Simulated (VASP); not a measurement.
Input of a VASP 6.6.1 run:

Contents of POSCAR:

```
Al2SbP
1.0
    4.1137897787      0.0837156220      0.0000000000
    0.0837156220      4.1137897787      0.0000000000
    0.0000000000      0.0000000000      5.8326218010
P Al Sb
1 2 1
Direct
    0.0000000000      0.0000000000      0.0000000000
    0.0000000000      0.5000000000      0.7775894587
    0.5000000000      0.0000000000      0.2224105413
    0.5000000000      0.5000000000      0.5000000000
```

The input INCAR.step1:

```
PREC = Accurate
ENCUT = 520
EDIFF = 1E-5
ISMEAR = 0
SIGMA = 0.01
LREAL = F
LASPH = T
NELM = 100
ALGO = Normal
ISIF = 2
LWAVE = T
LCHARG = F
NBANDS = 16
GGA = PE
```

File INCAR.step2:

```
PREC = Accurate
ENCUT = 520
EDIFF = 1E-6
ISMEAR = 0
SIGMA = 0.01
LREAL = F
LASPH = T
NELM = 100
ALGO = Normal
ISIF = 2
LWAVE = F
LCHARG = F
GGA = PE
LHFCALC = T
HFSCREEN = 0.2079
PRECFOCK = Normal
NBANDS = 16
ISTART = 1
```

KPOINTS

```
Automatic mesh
0
Gamma
  4 4 4
```

Potentials or basis: VASP PAW PBE potentials, release 64 (P, Al, Sb).

The run is started by

```sh
$ cat potpaw_PBE.64/P/POTCAR potpaw_PBE.64/Al/POTCAR potpaw_PBE.64/Sb/POTCAR > POTCAR
$ cp INCAR.step1 INCAR
$ mpirun -np 1 vasp_std > vasp.out
$ cp INCAR.step2 INCAR
$ mpirun -np 1 vasp_std > vasp.out
```

Problem. Estimate the pressure.

Solution. -0.5 GPa.

Problem. Predict the band gap on the k mesh.

Solution. 1.19 eV, direct.

Problem. What does it give for the largest force?

Solution. 0.051 eV/Å.

Forces on the atoms (eV/Å):
```
P    0.000  0.000  0.000
Al   0.000  0.000 -0.051
Al   0.000  0.000  0.051
Sb   0.000  0.000  0.000
```

Caveat: the PAW data sets were made with another functional, which shifts forces and pressure a little; spin-orbit coupling is left out, which moves the levels of the heavy elements. A k mesh can miss the band edges.

Timing: the HSE06 single point behind this (4 atoms in its input) needed 11 min of wall time on one MPI rank of Intel Xeon 6975P-C (Granite Rapids). The host was shared, so the time is rough.
